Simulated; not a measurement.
## TaNO at a changed volume — ¹⁸¹Ta nuclear quadrupole resonance

Cell: an entry of the Crystallography Open Database (COD), relaxed with PBE at fixed cell and then changed (volume scaled by 0.98, ions relaxed).

```cif
data_TaNO
_symmetry_space_group_name_H-M 'P2_1/c'
_symmetry_Int_Tables_number 14
_cell_length_a 4.9565
_cell_length_b 5.0161
_cell_length_c 5.1651
_cell_angle_alpha 90.000
_cell_angle_beta 99.800
_cell_angle_gamma 90.000
loop_
_atom_site_label
_atom_site_type_symbol
_atom_site_symmetry_multiplicity
_atom_site_Wyckoff_symbol
_atom_site_fract_x
_atom_site_fract_y
_atom_site_fract_z
Ta Ta 4 e 0.2942 0.0457 0.2156
N N 4 e 0.4403 0.7560 0.4809
O O 4 e 0.0626 0.3267 0.3453
```

One atom of each set is listed.

Level of theory: DFT, PBE, plane waves and PAW, scalar-relativistic, 420 eV cutoff, Γ-centred 6×6×6 k-points, Fermi–Dirac smearing 0.02 eV.

¹⁸¹Ta: I = 7/2, Q = 3170 mb (year-2017 value). Static lattice, zero field.

**Question.** At which frequencies do the ¹⁸¹Ta NQR lines lie?

**Answer.** For I = 7/2 and η = 0 the lines are |C_Q|/14 times 1, 2 and 3; η shifts the lowest up most. At large η the states mix, and weaker lines appear at sums of the main ones; lines under 5 % of the strongest are left out.

```tsv
site	atoms	V_zz (10²¹ V/m²)	C_Q (MHz)	η	line frequencies (MHz)
Ta	4	-13.87	-1063	0.70	138.0, 156.9, 215.9, 294.9
```

Without spin–orbit coupling the gradients at and beside Ta can be off by some per cent, at some sites by more. With these PAW files V_zz is typically within 2 to 3 % of all-electron values, but misses above 10 % occur on Ta. At this changed cell the PBE pressure is 9 GPa.

The run behind this (12 atoms in its input) needed 38 s of wall time on 4 threads of Arm Neoverse V1, with a peak memory of 0.87 GiB. The command was `dft run input.yaml --threads 4 --pin off --max-ram 8192MiB --backend cpu --events-out ev --progress --plain --runs-dir out`. The host was shared, and the program was a development build.
